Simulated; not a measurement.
**Structures of BaGe3: which is lowest?**

Plane-wave DFT with scalar-relativistic PAW potentials, cutoff 420 eV, Γ-centred meshes chosen by cell and gap, Gaussian smearing with energies taken to zero width. Every cell was relaxed (cell and atoms) in a run of its own, within the symmetry of its start. Functional: PBE.

Relaxed structures (starts from databases or built by putting these elements on another compound's sites):
A. Pm-3m, 4 atoms in the computed cell, a = 4.639 Å; sites (symmetry × multiplicity) Ba m-3m × 1, Ge 4/mm.m × 3; start: built
B. I4/mmm, 4 atoms in the computed cell, a = 4.664 Å, c = 9.244 Å; sites (symmetry × multiplicity) Ba 4/mmm × 2, Ge -4m2 × 4 + 4/mmm × 2; start: built
C. Fm-3m, 4 atoms in the computed cell, a = 7.419 Å; sites (symmetry × multiplicity) Ba m-3m × 4, Ge -43m × 8 + m-3m × 4; start: built

Task: Rank them by energy. Could pressure change the order?

Result:
| structure | group | E − E(lowest) (meV/atom) | V (Å³/atom) | gap on mesh (eV) |
| --- | --- | --- | --- | --- |
| A | Pm-3m | 0.0 | 24.95 | 0.00 |
| B | I4/mmm | 58 | 25.14 | 0.00 |
| C | Fm-3m | 121 | 25.52 | 0.00 |

A is lowest, 58 meV/atom under B. The lowest is also the densest of these, so pressure wouldn't bring one of the others in at first order. Other structures may lie lower than all of these, and vibrations aren't counted.

Spin-orbit coupling is left out, which matters for the bands of heavy elements.

Cost: 3 timed runs behind this (PBE cell relaxation; inputs of 4 atoms) took 39 s to 5.4 min of wall time each, on one thread of Arm Neoverse V1 or Arm Neoverse V2. Launch command: `dft run input.yaml --threads 1 --pin off --max-ram 2560MiB --backend cpu --events-out ev --progress --plain --runs-dir out`. The hosts were shared, so the times are rough. The program was a development build.
